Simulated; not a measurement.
Two states of EuAgAs

```
Eu As Ag
1.0
     2.43039    4.05625    0.07982
    -2.29949    3.98068   -0.02825
     0.19399    0.05345    8.34422
Eu As Ag
2 2 2
Direct
  0.01450 0.01025 0.97710
  0.00549 0.03065 0.51910
  0.37051 0.36991 0.24722
  0.65310 0.74242 0.74423
  0.34552 0.35369 0.77016
  0.65084 0.69169 0.23376
```

Single point with r2SCAN. Cutoff 500 eV, PAW datasets, 4×5×2 (shifted by 0.5, 0, 0 steps) k mesh, methfessel-paxton filling (width 0.0131 eV).

State A: Eu1 up, Eu2 down (collinear spin). State B: Eu1 up, Eu2 up (collinear spin).

Compare the two self-consistent states.

State B is lower by 2.4 meV an atom at zero smearing. So small a gap isn't resolved on this mesh where a state is a metal.

```tsv
state	free energy (meV/atom)	largest moment in a small sphere (μB)	net moment (μB/cell)	gap on mesh (eV)	pressure (GPa)	largest force (eV/Å)
A	2.4	6.90	0.00	0.25	-3.2	1.37
B	0.0	6.89	14.00	0.09	-3.3	1.37
```

Origin: a strained cell with displaced atoms, so it need not be a known compound. Caveats: the k mesh is coarse if the cell is a metal; the gap is not wide against the smearing; f shells without a U or exact exchange are poorly placed; an odd or shifted mesh can miss the band edges, so this level's true gap may be smaller.

Run times: of two timed runs behind this (inputs of 6 atoms), the shorter took 1.7 min of wall time and the longer 2.7 min, on one thread (processor not recorded). The program was a development build.
